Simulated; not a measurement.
The guess for Ta2Be was proposed by analogy with related compounds (P6_3/mmc, No. 194). Its size is a guess.

```cif
data_structure
_symmetry_space_group_name_H-M 'P6_3/mmc'
_symmetry_Int_Tables_number 194
_cell_length_a 4.2800
_cell_length_b 4.2800
_cell_length_c 5.2500
_cell_angle_alpha 90.000
_cell_angle_beta 90.000
_cell_angle_gamma 120.000
_cell_volume 83.29
loop_
_atom_site_label
_atom_site_type_symbol
_atom_site_symmetry_multiplicity
_atom_site_Wyckoff_symbol
_atom_site_fract_x
_atom_site_fract_y
_atom_site_fract_z
_atom_site_occupancy
Ta1 Ta 2 a 0.00000 0.00000 0.50000 1
Ta2 Ta 2 d 0.66667 0.33333 0.25000 1
Be1 Be 2 c 0.33333 0.66667 0.25000 1
```

The calculation used DFT PBE, scalar-relativistic, plane waves, PAW. Cutoff 420 eV, Gaussian smearing, Γ-centred meshes. Cell and atoms relax first on a coarse mesh, the cell is then made exact in the group found at 0.06 to 0.08 Å, and last on a converged mesh; the steps can't lower the symmetry of their start. No spin polarisation.

A guess keeps its type if space group and coordination stay and the shape of the cell changes little (axis ratios within about 15 %, angles within 6°); the volume may change.

Problem. Does this structure survive the relaxation?

Solution. It keeps its type. The symmetry stays P6_3/mmc (No. 194). The end has the Ni2In type. The volume per atom grows by 9.6 %, from 13.9 to 15.2 Å³. The shortest distance goes from 2.47 Å (Ta–Be) to 2.57 Å (Ta–Be). The ratio c/a of the conventional cell changes by a factor of 0.97. Counting neighbours within 15 % of an atom's shortest distance, the start has Be 11, Ta 11/14 and the end Be 11, Ta 11/14.

The last run used a 12×12×6 mesh (in the run's order of axes) for its 6-atom cell and Gaussian smearing of 0.10 eV. Spin–orbit coupling, which can matter for Ta, is left out. Symmetry constrained the relaxation, so the result can be a saddle point. Another cell of the same search, in I4/mcm, lies 167 meV/atom lower, so this cell isn't the stable form at this level.

In counts of neighbours, a slash parts the counts of unlike sites.

Time and hardware: 3 of the runs behind this (PBE cell relaxation; inputs of 6 atoms) needed 14 s to 2.1 min of wall time each, on one thread of AMD EPYC 7571. Launch command: `dft run input.yaml --threads 1 --pin off --max-ram 2560MiB --backend cpu --events-out ev --progress --plain --runs-dir out`. The hosts were shared with other jobs. The program was a development build.
